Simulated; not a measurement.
# Property card for ZrIn2O2

Method: DFT PBE, scalar-relativistic, plane waves, PAW.

Settings: cutoff 420 eV, Γ-centred mesh 10×10×8 on the computed 5-atom cell, Gaussian smearing of 0.10 eV; no spin polarisation.

The structure is relaxed at this level of theory with its symmetry kept, and needn't be the ground state of this composition.

```cif
data_structure
_symmetry_space_group_name_H-M 'P4/mmm'
_symmetry_Int_Tables_number 123
_cell_length_a 3.9438
_cell_length_b 3.9438
_cell_length_c 5.4391
_cell_angle_alpha 90.000
_cell_angle_beta 90.000
_cell_angle_gamma 90.000
_cell_volume 84.60
loop_
_atom_site_label
_atom_site_type_symbol
_atom_site_symmetry_multiplicity
_atom_site_Wyckoff_symbol
_atom_site_fract_x
_atom_site_fract_y
_atom_site_fract_z
_atom_site_occupancy
Zr1 Zr 1 a 0.00000 0.00000 0.00000 1
In1 In 2 e 0.50000 0.00000 0.50000 1
O1 O 2 h 0.50000 0.50000 0.76484 1
```

| Item | Value |
| --- | --- |
| Space group | P4/mmm (No. 123) |
| Volume per atom | 16.92 Å³ |
| Formation energy from the elements' standard states (uncorrected) | -0.041 eV/atom |
| Kohn–Sham band gap | none (metal) |
| Density of states at the Fermi level | 3.5 states/eV per cell |
| Orbital (Löwdin) character within 0.5 eV of the Fermi level | Zr 4d 54 %, O 2p 21 %, In 5p 11 %, In 5s 8 % |
| Bader charge by site (e) | Zr (1 in the cell) 1.32, In (2 in the cell) 0.51, O (2 in the cell) -1.17 |

The cell was found from a structure generator's guess, not taken from experiment. Löwdin shares on free-atom orbitals overweight diffuse shells.

Wall time of the runs with 5 atoms in the input, where recorded: PBE single point, 69 s; PBE cell relaxation, 2.2 min. They ran on one thread of Arm Neoverse V1. Launch command: `dft run input.yaml --threads 1 --pin off --max-ram 2048MiB --backend cpu --events-out ev --progress --plain --runs-dir out`. This isn't a like-for-like benchmark. The hosts were shared with other jobs. The program was a development build.
